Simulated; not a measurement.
Method: DFT PBE, scalar-relativistic, plane waves, PAW. Settings: cutoff 420 eV, Γ-centred meshes spaced at most about 0.3 Å⁻¹, and about 0.25 Å⁻¹ or finer for metals (2π included), Gaussian smearing. Spin is collinear in cells that carry moments; the others ran without spin or lost their moments.

Each guess is relaxed in cell and atoms at zero pressure, on a coarse mesh first where it starts far from rest and then on a converged one. The steps can't lower the symmetry of the start, but it can rise. Energies are static (0 K, no zero-point motion).

Two unrelaxed guesses for Si3Mo:

A.

```yaml
crystal:
  lattice:
    - [-2.68359, 2.68359, 2.68359]
    - [2.68359, -2.68359, 2.68359]
    - [2.68359, 2.68359, -2.68359]
  atoms:
    - { symbol: Si, position: [0.00000, 0.50000, 0.50000] }
    - { symbol: Si, position: [0.50000, 0.00000, 0.50000] }
    - { symbol: Si, position: [0.50000, 0.50000, 0.00000] }
    - { symbol: Mo, position: [0.00000, 0.00000, 0.00000] }
```

B.

```yaml
crystal:
  lattice:
    - [2.64519, 0.00000, 0.00000]
    - [-1.32260, 2.29080, 0.00000]
    - [0.00000, 0.00000, 9.50305]
  atoms:
    - { symbol: Si, position: [0.00000, 0.00000, 0.00000] }
    - { symbol: Si, position: [0.33333, 0.66667, 0.75479] }
    - { symbol: Si, position: [0.33333, 0.66667, 0.24521] }
    - { symbol: Mo, position: [0.00000, 0.00000, 0.50000] }
```

**Question.** Do they relax into the same structure? If not, which is lower?

**Answer.** No. B ends lower, by 0.46 eV/atom. A: Im-3m at 19.3 Å³/atom → Im-3m at 16.8 Å³/atom; B: P-6m2 at 14.4 Å³/atom → P-6m2 at 14.9 Å³/atom. Counting Si atoms around Mo (those within 1.25 times the shortest such distance or 1.15 times the sum of covalent radii), the end of A and the end of B both have Mo 6. End of A. Conventional cell: a = 5.118 Å. Si is surrounded by 2 Mo at 2.56 Å and 4 Si at 2.56 Å; around Mo lie 6 Si at 2.56 Å. End of B. Conventional cell: a = 2.982 Å, c = 7.759 Å. Si on a site of symmetry -6m2 is surrounded by 6 Si at 2.62 Å and 6 Si at 2.98 Å; Si on a site of symmetry 3m is surrounded by 3 Mo at 2.56 Å, 3 Si at 2.62 Å and 6 Si at 2.98 Å; around Mo lie 6 Si at 2.56 Å and 6 Mo at 2.98 Å.

Ends held by symmetry can be saddle points. Neither end is the lowest form computed: that has space group Cmc2_1 (No. 36) and lies 283 meV/atom below the better end. Even the lowest of the cells shown lies +0.21 eV/atom against the elements. Another magnetic order may lie lower. Some types were kept out of the candidates beforehand, so the set may lack a known form.
